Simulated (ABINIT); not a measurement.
# SbAs (F-43m) in ABINIT: single point with BLYP

Aim: the single point of SbAs with BLYP.

All numbers are computed with ABINIT 10.8.3 (patched build); they aren't measurements. Logs are shortened: lines on timing, memory, paths and dates and some standing lists are left out, and cuts for length are marked. The log counts tension as positive stress, the text compression.

**1. The cell of the first run**

The structure is cubic, space group F-43m (No. 216). The conventional cell has a = 6.384 Å, b = 6.384 Å, c = 6.384 Å, α = 90.00°, β = 90.00°, γ = 90.00°. Sb (site symmetry -43m) is surrounded by 4 As at 2.76 Å. As (site symmetry -43m) has 4 Sb at 2.76 Å as nearest neighbours.

The cell was built by a generator and needn't be a form met in nature.

**2. Single point, BLYP (cell squeezed)**

Contents of run.abi:

```
# Pseudopotentials
pp_dirpath "./"
pseudos "Sb.upf, As.upf"

# Structure
acell 4.5142341563 4.5142341563 4.5142341563 Angstrom
rprim
     0.0000000000     0.7071067812     0.7071067812
     0.7071067812     0.0000000000     0.7071067812
     0.7071067812     0.7071067812     0.0000000000
ntypat 2
znucl 51 33
natom 2
typat 1 2
xred
     0.7500000000     0.7500000000     0.7500000000
     0.0000000000     0.0000000000     0.0000000000
chkprim 0
chksymtnons 0
tolsym 1.0e-6

# Plane-wave basis
ecut 40.0

# k points
kptopt 1
ngkpt 5 5 5
nshiftk 1
shiftk 0.0 0.0 0.0

# Exchange and correlation
ixc -106131

# Bands and occupations
nband 19
occopt 3
tsmear 0.05 eV

# SCF cycle
nstep 100
tolvrs 1.0e-10

# Output
iomode 3
prtwf 0
prteig 0
prtebands 0
enunit 2
prtvol 2
prtden 1
prtvha 1
prtvclmb 1
prtpot 1
prtelf 1
```

Potentials or basis: PseudoDojo NC SR PBE v0.4.1 standard.

Command:

```console
> abinit run.abi > log 2>&1
```

run.abo:

```text
.Version 10.8.3 of ABINIT
 Symmetries : space group F-4 3 m (#216); Bravais cF (face-center cubic)
================================================================================
 Values of the parameters that define the memory need of the present run
     intxc =       0    ionmov =       0      iscf =       7    lmnmax =       6
     lnmax =       6     mgfft =      50  mpssoang =       3    mqgrid =    3001
     natom =       2  nloc_mem =       1    nspden =       1   nspinor =       1
    nsppol =       1      nsym =      24    n1xccc =    2501    ntypat =       2
    occopt =       3   xclevel =       2
       mpw =        5318          nfft =      125000          nkpt =          10
================================================================================
================================================================================

--------------------------------------------------------------------------------
------------- Echo of variables that govern the present computation ------------
--------------------------------------------------------------------------------
 -outvars: echo values of preprocessed input variables --------
            acell      8.5306662236E+00  8.5306662236E+00  8.5306662236E+00 Bohr
              amu      1.21753000E+02  7.49215900E+01
          chkprim           0
      chksymtnons           0
             ecut      4.00000000E+01 Hartree
           enunit           2
              ixc     -106131
         kptrlatt        5    0    0      0    5    0      0    0    5
          kptrlen      4.26533311E+01
            natom           2
            nband          19
            ngfft          50      50      50
             nkpt          10
            nstep         100
             nsym          24
           ntypat           2
           occopt           3
        prtebands           0
           prteig           0
           prtelf           1
           prtpot           1
         prtvclmb           1
           prtvha           1
           prtvol           2
            prtwf           0
            rprim      0.0000000000E+00  7.0710678120E-01  7.0710678120E-01
                       7.0710678120E-01  0.0000000000E+00  7.0710678120E-01
                       7.0710678120E-01  7.0710678120E-01  0.0000000000E+00
          spgroup         216
           tolsym      1.00000000E-06
           tolvrs      1.00000000E-10
           tsmear      1.83746611E-03 Hartree
            typat      1  2
           xangst      4.7880683758E+00  4.7880683758E+00  4.7880683758E+00
                       0.0000000000E+00  0.0000000000E+00  0.0000000000E+00
            xcart      9.0481379023E+00  9.0481379023E+00  9.0481379023E+00
                       0.0000000000E+00  0.0000000000E+00  0.0000000000E+00
             xred      7.5000000000E-01  7.5000000000E-01  7.5000000000E-01
                       0.0000000000E+00  0.0000000000E+00  0.0000000000E+00
            znucl       51.00000   33.00000

================================================================================

 chkinp: Checking input parameters for consistency.

================================================================================
== DATASET  1 ==================================================================

--- !DatasetInfo
iteration_state: {dtset: 1, }
dimensions: {natom: 2, nkpt: 10, mband: 19, nsppol: 1, nspinor: 1, nspden: 1, mpw: 5318, }
cutoff_energies: {ecut:  40.0, pawecutdg:  -1.0, }
electrons: {nelect:   3.00000000E+01, charge:   0.00000000E+00, occopt:   3.00000000E+00, tsmear:   1.83746611E-03, }
meta: {optdriver: 0, ionmov: 0, optcell: 0, iscf: 7, paral_kgb: 0, }
...

 Real(R)+Recip(G) space primitive vectors, cartesian coordinates (Bohr,Bohr^-1):
 R(1)=  0.0000000  6.0320919  6.0320919  G(1)= -0.0828900  0.0828900  0.0828900
 R(2)=  6.0320919  0.0000000  6.0320919  G(2)=  0.0828900 -0.0828900  0.0828900
 R(3)=  6.0320919  6.0320919  0.0000000  G(3)=  0.0828900  0.0828900 -0.0828900
 Unit cell volume ucvol=  4.3896900E+02 bohr^3
[... 152 lines left out ...]
    1     -0.00000000000000    -0.00000000000000     0.00000000000000
    2      0.00000000000000     0.00000000000000    -0.00000000000000
 frms,max,avg= 2.1369133E-29 3.3478998E-29   0.000E+00  0.000E+00  0.000E+00 h/b

 cartesian forces (eV/Angstrom) at end:
    1     -0.00000000000000    -0.00000000000000     0.00000000000000
    2      0.00000000000000     0.00000000000000    -0.00000000000000
 frms,max,avg= 1.0988450E-27 1.7215593E-27   0.000E+00  0.000E+00  0.000E+00 e/A
 length scales=  8.530666223625  8.530666223625  8.530666223625 bohr
              =  4.514234156300  4.514234156300  4.514234156300 angstroms
 Fermi (or HOMO) energy (hartree) =   0.17840   Average Vxc (hartree)=  -0.31234
 Eigenvalues (hartree) for nkpt=  10  k points:
 kpt#   1, nband= 19, wtk=  0.00800, kpt=  0.0000  0.0000  0.0000 (reduced coord)
  -1.14263   -1.14263   -1.14263   -1.14243   -1.14243   -0.90937   -0.90937   -0.90937
  -0.90891   -0.90891   -0.31247   -0.03579    0.09357    0.09357    0.09357    0.19154
   0.19154    0.19154    0.34329
      occupation numbers for kpt#   1
   2.00000    2.00000    2.00000    2.00000    2.00000    2.00000    2.00000    2.00000
   2.00000    2.00000    2.00000    2.00000    2.00000    2.00000    2.00000    0.00156
   0.00156    0.00156    0.00000
 kpt#   2, nband= 19, wtk=  0.06400, kpt=  0.2000  0.0000  0.0000 (reduced coord)
  -1.14264   -1.14264   -1.14264   -1.14243   -1.14243   -0.90938   -0.90934   -0.90934
  -0.90891   -0.90891   -0.30107   -0.08113    0.07917    0.07917    0.09293    0.21251
   0.21251    0.22531    0.38832
      occupation numbers for kpt#   2
   2.00000    2.00000    2.00000    2.00000    2.00000    2.00000    2.00000    2.00000
   2.00000    2.00000    2.00000    2.00000    2.00000    2.00000    2.00000    0.00000
   0.00000    0.00000    0.00000
 kpt#   3, nband= 19, wtk=  0.06400, kpt=  0.4000  0.0000  0.0000 (reduced coord)
[... 48 lines left out ...]
  -1.14264   -1.14263   -1.14263   -1.14243   -1.14242   -0.90946   -0.90924   -0.90923
  -0.90894   -0.90888   -0.24075   -0.18717    0.00512    0.03038    0.14917    0.19825
   0.31112    0.31967    0.38124
      occupation numbers for kpt#   9
   2.00000    2.00000    2.00000    2.00000    2.00000    2.00000    2.00000    2.00000
   2.00000    2.00000    2.00000    2.00000    2.00000    2.00000    2.00000    0.00004
   0.00000    0.00000    0.00000
 kpt#  10, nband= 19, wtk=  0.19200, kpt= -0.4000  0.4000  0.2000 (reduced coord)
  -1.14264   -1.14263   -1.14263   -1.14243   -1.14242   -0.90943   -0.90928   -0.90923
  -0.90893   -0.90889   -0.24977   -0.17552    0.00615    0.02714    0.17840    0.20524
   0.26576    0.30603    0.39172
      occupation numbers for kpt#  10
   2.00000    2.00000    2.00000    2.00000    2.00000    2.00000    2.00000    2.00000
   2.00000    2.00000    2.00000    2.00000    2.00000    2.00000    0.99951    0.00000
   0.00000    0.00000    0.00000
 Fermi (or HOMO) energy (eV) =   4.85453   Average Vxc (eV)=  -8.49918
 Eigenvalues (   eV  ) for nkpt=  10  k points:
 kpt#   1, nband= 19, wtk=  0.00800, kpt=  0.0000  0.0000  0.0000 (reduced coord)
 -31.09267  -31.09267  -31.09267  -31.08701  -31.08701  -24.74525  -24.74525  -24.74525
 -24.73267  -24.73267   -8.50263   -0.97393    2.54629    2.54629    2.54629    5.21217
   5.21217    5.21217    9.34130
 kpt#   2, nband= 19, wtk=  0.06400, kpt=  0.2000  0.0000  0.0000 (reduced coord)
 -31.09273  -31.09273  -31.09273  -31.08707  -31.08707  -24.74545  -24.74453  -24.74453
 -24.73268  -24.73268   -8.19244   -2.20776    2.15443    2.15443    2.52889    5.78270
   5.78270    6.13103   10.56683
 kpt#   3, nband= 19, wtk=  0.06400, kpt=  0.4000  0.0000  0.0000 (reduced coord)
 -31.09270  -31.09270  -31.09269  -31.08703  -31.08703  -24.74574  -24.74345  -24.74345
 -24.73253  -24.73253   -7.47634   -3.92851    1.71590    1.71590    2.15979    6.32080
   6.32080    8.44668   10.88321
 kpt#   4, nband= 19, wtk=  0.04800, kpt=  0.2000  0.2000  0.0000 (reduced coord)
 -31.09276  -31.09271  -31.09271  -31.08709  -31.08699  -24.74642  -24.74380  -24.74380
 -24.73309  -24.73233   -8.08083   -2.46525    1.62483    1.62483    3.80812    4.47403
   6.68592    6.68592    9.84038
 kpt#   5, nband= 19, wtk=  0.19200, kpt=  0.4000  0.2000  0.0000 (reduced coord)
[... 8 lines left out ...]
 -31.09279  -31.09272  -31.09266  -31.08706  -31.08700  -24.74583  -24.74373  -24.74341
 -24.73283  -24.73248   -7.71493   -3.35154    0.74165    1.91967    3.47404    6.18358
   6.21373    7.13009   10.56353
 kpt#   8, nband= 19, wtk=  0.04800, kpt=  0.4000  0.4000  0.0000 (reduced coord)
 -31.09280  -31.09262  -31.09262  -31.08708  -31.08685  -24.74822  -24.74139  -24.74139
 -24.73378  -24.73173   -6.94485   -4.59356    0.76187    0.76187    3.91441    4.25896
   8.91441    8.91441   10.34729
 kpt#   9, nband= 19, wtk=  0.09600, kpt= -0.4000  0.4000  0.0000 (reduced coord)
 -31.09282  -31.09263  -31.09258  -31.08707  -31.08685  -24.74763  -24.74160  -24.74136
 -24.73356  -24.73191   -6.55107   -5.09318    0.13928    0.82657    4.05915    5.39471
   8.46605    8.69875   10.37411
 kpt#  10, nband= 19, wtk=  0.19200, kpt= -0.4000  0.4000  0.2000 (reduced coord)
 -31.09280  -31.09263  -31.09257  -31.08703  -31.08689  -24.74680  -24.74265  -24.74146
 -24.73324  -24.73217   -6.79664   -4.77619    0.16735    0.73847    4.85458    5.58494
   7.23163    8.32763   10.65930
 Total charge density [el/Bohr^3]
)     Maximum=    2.3941E+00  at reduced coord.    0.0600    0.9200    0.9800
)Next maximum=    2.3941E+00  at reduced coord.    0.0400    0.9200    0.9800
)     Minimum=    1.5893E-04  at reduced coord.    0.0000    0.0000    0.0000
)Next minimum=    1.4285E-03  at reduced coord.    0.2600    0.2400    0.2400
   Integrated=    3.0000E+01

--- !EnergyTerms
iteration_state     : {dtset: 1, }
comment             : Components of total free energy in Hartree
kinetic             :  1.29079484920545E+02
hartree             :  6.24234045154774E+01
xc                  : -4.61383648302153E+01
Ewald energy        : -1.00465110032857E+02
psp_core            :  3.79740878565333E+00
local_psp           : -1.73994682127587E+02
non_local_psp       : -7.13834862738834E+01
internal            : -1.96681345042867E+02
'-kT*entropy'       : -4.92214755533345E-04
total_energy        : -1.96681837257622E+02
total_energy_eV     : -5.35198544118634E+03
band_energy         : -2.09264804745921E+01
...

 Cartesian components of stress tensor (hartree/bohr^3)
  sigma(1 1)= -2.00325710E-04  sigma(3 2)=  0.00000000E+00
  sigma(2 2)= -2.00325710E-04  sigma(3 1)=  0.00000000E+00
  sigma(3 3)= -2.00325710E-04  sigma(2 1)=  0.00000000E+00

-Cartesian components of stress tensor (GPa)         [Pressure=  5.8938E+00 GPa]
- sigma(1 1)= -5.89378587E+00  sigma(3 2)=  0.00000000E+00
- sigma(2 2)= -5.89378587E+00  sigma(3 1)=  0.00000000E+00
- sigma(3 3)= -5.89378587E+00  sigma(2 1)=  0.00000000E+00

== END DATASET(S) ==============================================================
================================================================================

 -outvars: echo values of variables after computation  --------
            acell      8.5306662236E+00  8.5306662236E+00  8.5306662236E+00 Bohr
           etotal     -1.9668183726E+02
            fcart     -1.1159665885E-29 -1.1159665885E-29  3.3478997654E-29
                       1.1159665885E-29  1.1159665885E-29 -3.3478997654E-29
            rprim      0.0000000000E+00  7.0710678120E-01  7.0710678120E-01
                       7.0710678120E-01  0.0000000000E+00  7.0710678120E-01
                       7.0710678120E-01  7.0710678120E-01  0.0000000000E+00
           strten     -2.0032570994E-04 -2.0032570994E-04 -2.0032570994E-04
                       0.0000000000E+00  0.0000000000E+00  0.0000000000E+00
           xangst      4.7880683758E+00  4.7880683758E+00  4.7880683758E+00
                       0.0000000000E+00  0.0000000000E+00  0.0000000000E+00
             xred      7.5000000000E-01  7.5000000000E-01  7.5000000000E-01
                       0.0000000000E+00  0.0000000000E+00  0.0000000000E+00
 Calculation completed.
```

Wall time 33 s (1 thread of Intel Xeon 6975P-C (Granite Rapids), shared host); peak memory 0.1 GiB.

Results:

- Free energy: -5351.9854 eV
- Pressure: 5.9 GPa
- Band gap on the k mesh: none (metal or under the smearing width)
- Valence electrons inside the program's atomic spheres: Sb 11.22; As 12.34

Caveat: the potentials were made for another functional, which shifts forces and pressure.
